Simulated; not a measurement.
Theory: DFT PBE, scalar-relativistic, plane waves, PAW. The screen uses 420 eV, coarse Γ-centred meshes (up to 0.6 Å⁻¹ on the start cell), Gaussian smearing of 0.2 eV, tolerances of 0.08 eV/Å and 0.8 GPa and 16 steps at most, with the symmetry of each start kept. No spin polarisation. Energies are free energies per atom, good to about 0.1 eV/atom between metallic cells, end volumes are rough, and groups of ends are read at 0.1 Å.

Two trial cells of Sn4Se3, not yet relaxed:

A.

```
CELL_PARAMETERS angstrom
6.78213 0.00000 0.00000
-3.39106 5.87350 0.00000
0.00000 0.00000 4.89252
ATOMIC_POSITIONS crystal
Sn 0.50000 0.00000 0.50000
Sn 0.00000 0.50000 0.50000
Sn 0.50000 0.50000 0.50000
Sn 0.00000 0.00000 0.50000
Se 0.50000 0.00000 0.00000
Se 0.00000 0.50000 0.00000
Se 0.50000 0.50000 0.00000
```

B.

```
CELL_PARAMETERS angstrom
6.13195 0.00000 0.00000
0.00000 6.13195 0.00000
0.00000 0.00000 6.13195
ATOMIC_POSITIONS crystal
Sn 0.00000 0.00000 0.00000
Sn 0.50000 0.00000 0.00000
Sn 0.00000 0.50000 0.00000
Sn 0.00000 0.00000 0.50000
Se 0.00000 0.50000 0.50000
Se 0.50000 0.00000 0.50000
Se 0.50000 0.50000 0.00000
```

Question: Which is lower as given, and which after relaxing?

Answer: As given, B is lower by 0.61 eV/atom. Relaxed, B is lower by 0.26 eV/atom, so the order holds. A goes from P6/mmm at 27.8 Å³/atom to P6/mmm at 28.6 Å³/atom and gains 0.42 eV/atom. B goes from Pm-3m at 32.9 Å³/atom to Pm-3m at 28.4 Å³/atom and gains 0.07 eV/atom. The closest pair in A goes from Sn–Se at 2.45 Å to Sn–Se at 2.84 Å. The closest pair in B goes from Sn–Se and Sn–Sn at 3.07 Å to Sn–Se and Sn–Sn at 2.92 Å. At the end: counting Se atoms around Sn (those within 1.25 times the shortest such distance or 1.15 times the sum of covalent radii; the shortest distance is added where it exceeds 1.18 times the sum of covalent radii; a slash parts the counts of unlike sites), A has Sn 2/12 from 4.3 Å and B has Sn 4/12 from 4.1 Å. The lowest end among all the guesses of this search lies 0.18 eV/atom under the better of the two.

Run times: of two of the runs behind this (PBE cell relaxation; inputs of 7 atoms), the shorter took 34 s of wall time and the longer 91 s, on one thread of Intel Xeon at 2.5 GHz (Skylake/Cascade Lake). Launch command: `dft run input.yaml --threads 1 --pin off --max-ram 2560MiB --backend cpu --events-out ev --progress --plain --runs-dir out`. The hosts were shared, and the program was a development build.
